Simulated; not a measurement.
## Two states of EuSiAu

```
Eu Au Si
1.0
    -2.26425    3.54931    3.94579
     4.53007    0.03052   -0.02763
     2.31314    3.63868   -4.00084
Eu Au Si
2 2 2
Direct
  0.17827 0.73400 0.77836
  0.61976 0.58667 0.39616
  0.19167 0.98113 0.22888
  0.77584 0.00313 0.75316
  0.63680 0.31898 0.96901
  0.02283 0.31464 0.36337
```

The numbers come from plane-wave PAW DFT: PBE, 420 eV, 4×5×4 (shifted by 0.5, 0, 0 steps) k points, fermi-dirac occupations (width 0.1 eV). Nothing was relaxed.

State A: Eu1 up, Eu2 up (collinear spin). State B: Eu1 up, Eu2 down (collinear spin).

Task: Compare the two self-consistent states.

Result: State A is lower by 5.5 meV an atom at zero smearing; in free energy at this smearing B lies +4.9 meV an atom from A. So small a gap isn't resolved on this mesh where a state is a metal.

| state | free energy (meV/atom) | largest moment in a small sphere (μB) | net moment (μB/cell) | gap on mesh (eV) | pressure (GPa) | largest force (eV/Å) |
| --- | --- | --- | --- | --- | --- | --- |
| A | 0.0 | 6.68 | 13.99 | metal | 1.2 | 1.45 |
| B | 4.9 | 6.65 | 0.07 | metal | 1.2 | 1.45 |

Origin: a cell with some sites substituted, so it need not be a known compound. Caveats: the k mesh is coarse if the cell is a metal; f shells without a U or exact exchange are poorly placed.

Of two timed runs behind this (inputs of 6 atoms), the shorter took 48 s of wall time and the longer 71 s, on 2 threads (processor not recorded). The program was a development build.
